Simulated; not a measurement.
Computed with DFT PBE, scalar-relativistic, plane waves, PAW, and for the lanthanide a 4f-in-core norm-conserving potential. Cutoff 770 eV, Γ-centred meshes of about 0.25 Å⁻¹ or finer for metals and 0.3 Å⁻¹ for insulators (2π included), Gaussian smearing. No spin polarisation.

Temperature and zero-point effects are left out.

Compare these two cells of ErB4, each relaxed at this level.

1.

```cif
data_structure
_symmetry_space_group_name_H-M 'I4/mmm'
_symmetry_Int_Tables_number 139
_cell_length_a 3.3366
_cell_length_b 3.3366
_cell_length_c 7.9826
_cell_angle_alpha 90.000
_cell_angle_beta 90.000
_cell_angle_gamma 90.000
_cell_volume 88.87
loop_
_atom_site_label
_atom_site_type_symbol
_atom_site_symmetry_multiplicity
_atom_site_Wyckoff_symbol
_atom_site_fract_x
_atom_site_fract_y
_atom_site_fract_z
_atom_site_occupancy
Er1 Er 2 b 0.50000 0.50000 0.00000 1
B1 B 4 d 0.50000 0.00000 0.25000 1
B2 B 4 e 0.00000 0.00000 0.13526 1
```

2.

```cif
data_structure
_symmetry_space_group_name_H-M 'P-6m2'
_symmetry_Int_Tables_number 187
_cell_length_a 4.4708
_cell_length_b 4.4708
_cell_length_c 3.3016
_cell_angle_alpha 90.000
_cell_angle_beta 90.000
_cell_angle_gamma 120.000
_cell_volume 57.15
loop_
_atom_site_label
_atom_site_type_symbol
_atom_site_symmetry_multiplicity
_atom_site_Wyckoff_symbol
_atom_site_fract_x
_atom_site_fract_y
_atom_site_fract_z
_atom_site_occupancy
Er1 Er 1 b 0.00000 0.00000 0.50000 1
B1 B 3 j 0.54572 0.09143 0.00000 1
B2 B 1 c 0.33333 0.66667 0.00000 1
```

Question: Which form is favoured at zero pressure, and by what margin per atom?

Answer: Cell 2 is lower, by 132 meV/atom. Cell 1 has space group I4/mmm (No. 139), 8.9 Å³/atom and no gap on its mesh; cell 2 has space group P-6m2 (No. 187), 11.4 Å³/atom and no gap. Counting B atoms around Er (those within 1.25 times the shortest such distance or 1.15 times the sum of covalent radii, 1.27 where that leaves under three; a plus sign parts nearer from farther groups), cell 1 has Er 16+2 and cell 2 has Er 12+6. Cell 1 and cell 2 both hold B–B nets. The lower one is the more open, so pressure narrows the difference. In cell 1, around Er lie 16 B at 2.59–2.60 Å and 2 B at 2.91 Å; around B on a site of symmetry -4m2 lie 4 B at 1.90 Å, 4 B at 2.36 Å and 4 Er at 2.60 Å; B on a site of symmetry 4mm has 4 B at 1.90 Å, 1 B at 2.16 Å, 4 Er at 2.59 Å and 1 Er at 2.91 Å. In cell 2, Er is surrounded by 12 B at 2.80 Å and 6 B at 3.06 Å; B on a site of symmetry mm2 has 3 B at 1.62–1.64 Å and 4 Er at 2.80 Å; B on a site of symmetry -6m2 is surrounded by 3 B at 1.64 Å and 6 Er at 3.06 Å. Both come from trial cells of a structure search, whose lowest cell (Pmma, 11.3 Å³/atom) lies 58 meV/atom below the lower of the two. The part of the Crystallography Open Database at hand lists ErB4 in space group No. 127, which no cell shown has.

Cells relaxed within their symmetry can be saddle points. Some candidate types were left out of the draw beforehand, so a known form may be missing.

The lanthanide is trivalent by construction, without f bands, f moments or other valences.

Time and hardware: 3 of the runs behind this (PBE cell relaxation; inputs of 5 to 10 atoms) needed 77 to 99 s of wall time each, on one thread of Intel Xeon 6975P-C (Granite Rapids). Launch command: `dft run input.yaml --threads 1 --pin off --max-ram 2816MiB --backend cpu --events-out ev --progress --plain --runs-dir out`. The hosts were shared, and the program was a development build.
